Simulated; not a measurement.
All numbers below come from DFT PBE, scalar-relativistic, plane waves, PAW, and for the lanthanide a 4f-in-core norm-conserving potential. All cells share a 690 eV cutoff and Γ-centred k meshes spaced at most about 0.3 Å⁻¹ (2π included). No spin polarisation.

All energies are static (0 K, no zero-point motion).

Compare these two cells of HoAuF4, each relaxed at this level.

1.

```xyz
6
Lattice="4.3278 0.0000 0.0000 0.0145 4.3279 0.0000 0.8813 0.9832 8.1196" Properties=species:S:1:pos:R:3 pbc="T T T"
Ho    2.1639    0.0000    0.0000
Au    2.6046    0.4916    4.0598
F     0.0000    0.0000    0.0000
F     2.1711    2.1640    0.0000
F     2.1670    4.3154    2.1621
F     3.0566    0.9957    5.9575
```

2.

```xyz
6
Lattice="4.0279 0.0000 0.0000 -2.0140 3.4883 0.0000 0.0000 0.0000 8.3406" Properties=species:S:1:pos:R:3 pbc="T T T"
Ho    0.0000    0.0000    4.1703
Au    0.0000    0.0000    0.0000
F     0.0000    2.3255    4.1703
F     2.0140    1.1628    4.1703
F     0.0000    0.0000    6.3232
F     0.0000    0.0000    2.0174
```

Question: Which is lower in energy, and by how much?

Answer: Cell 1 is lower, by 32 meV/atom. Cell 1 has space group P-1 (No. 2), 25.3 Å³/atom and a gap of 2.76 eV on its mesh; cell 2 has space group P6/mmm (No. 191), 19.5 Å³/atom and a gap of 2.51 eV. Counting F atoms around Au and Ho (those within 1.25 times the shortest such distance or 1.15 times the sum of covalent radii, 1.27 where that leaves under three), cell 1 has Ho 6, Au 2 and cell 2 has Ho 8, Au 2. The lower one is the more open, so pressure narrows the difference. Both come from invented guesses.

These runs have no spin–orbit coupling, which can matter for Au. Kohn–Sham gaps at this level usually fall short of measured ones. Cells relaxed within their symmetry can be saddle points.

The lanthanide is trivalent by construction, without f bands, f moments or other valences.
